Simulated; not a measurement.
Computed with an electronic-structure code, DFT PBE, scalar-relativistic, plane waves, PAW. Settings: cutoff 420 eV, Γ-centred meshes spaced at most about 0.3 Å⁻¹, and about 0.25 Å⁻¹ or finer for metals (2π included), Gaussian smearing. No spin polarisation.

All energies are static (0 K, no zero-point motion).

Two relaxed structures of GaHg2:

A. Space group P6/mmm (No. 191), hexagonal, a = 5.370 Å, c = 2.942 Å. Ga is surrounded by 2 Ga at 2.94 Å and 12 Hg at 3.43 Å; Hg is surrounded by 5 Hg at 2.94–3.10 Å and 6 Ga at 3.43 Å.

B. Space group P4_2/mnm (No. 136), tetragonal, a = 7.027 Å, c = 3.464 Å. Around Ga lie 6 Hg at 2.70–2.85 Å and 2 Ga at 3.46 Å; Hg has 3 Ga at 2.70–2.85 Å.

Question: Which is lower in energy, and by how much?

Answer: B is lower, by 24 meV/atom. A has space group P6/mmm (No. 191), 24.5 Å³/atom and no gap on its mesh; B has the rutile type, space group P4_2/mnm (No. 136), 28.5 Å³/atom and no gap. Counting all near atoms (those within 1.25 times the shortest distance at each site; a plus sign parts nearer from farther groups), A has Ga 2+12, Hg 5+6 and B has Ga 6, Hg 3. The lower one is the more open, so pressure narrows the difference. Even the lower one lies +0.07 eV/atom against the reference forms of the elements (uncorrected), so neither is stable at this level. Both come from invented guesses. Checks on A: imaginary modes at Γ (to 26i cm⁻¹).

For metals, differences of a few meV/atom aren't resolved. Spin–orbit coupling, which can matter for Hg, is left out. Cells relaxed within their symmetry can be saddle points.
